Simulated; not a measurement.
Method: DFT PBE, scalar-relativistic, plane waves, PAW. All cells share a 420 eV cutoff and Γ-centred k meshes spaced at most about 0.3 Å⁻¹ (about 0.25 or finer for metals, 2π included). No spin polarisation.

These are static total energies at zero pressure.

Question: Which of these relaxed structures of Ti2W3 is the lowest in energy?
A.

```xyz
5
Lattice="0.0000 2.2686 11.2239 1.5886 0.0000 11.2239 1.5886 2.2686 0.0000" Properties=species:S:1:pos:R:3 pbc="T T T"
Ti    1.5886    2.2686   20.2067
Ti    1.5886    2.2686    2.2411
W     1.5886    2.2686   15.7307
W     1.5886    2.2686    6.7171
W     1.5886    2.2686   11.2239
```

B.

```xyz
10
Lattice="2.7990 0.0000 0.0000 -1.3995 2.4240 0.0000 0.0000 0.0000 24.4512" Properties=species:S:1:pos:R:3 pbc="T T T"
Ti    0.0000    1.6160    3.6671
Ti    0.0000    1.6160    8.5585
Ti    1.3995    0.8080   20.7841
Ti    1.3995    0.8080   15.8926
W     0.0000    1.6160   18.3384
W     0.0000    1.6160   23.2245
W     0.0000    1.6160   13.4522
W     1.3995    0.8080    1.2267
W     1.3995    0.8080    6.1128
W     1.3995    0.8080   10.9989
```

Answer: A. The other, B, lies 0.36 eV/atom higher. Forms: A Fmmm; B P6_3/mmc. Counting all near atoms (those within 1.25 times the shortest distance at each site; a plus sign parts nearer from farther groups): A has Ti 8+6, W 8+6; B has Ti 12, W 12. Both come from invented guesses. Shaken at random and relaxed again, A came back. The lowest form computed isn't among them: it has Ti and W ordered on bcc sites, space group R-3m (No. 166), 16.1 Å³/atom and lies 38 meV/atom below the best shown.

Spin–orbit coupling, which can matter for W, is left out. Cells without such a test can be saddle points. Some candidate types were left out of the draw beforehand, so a known form may be missing.
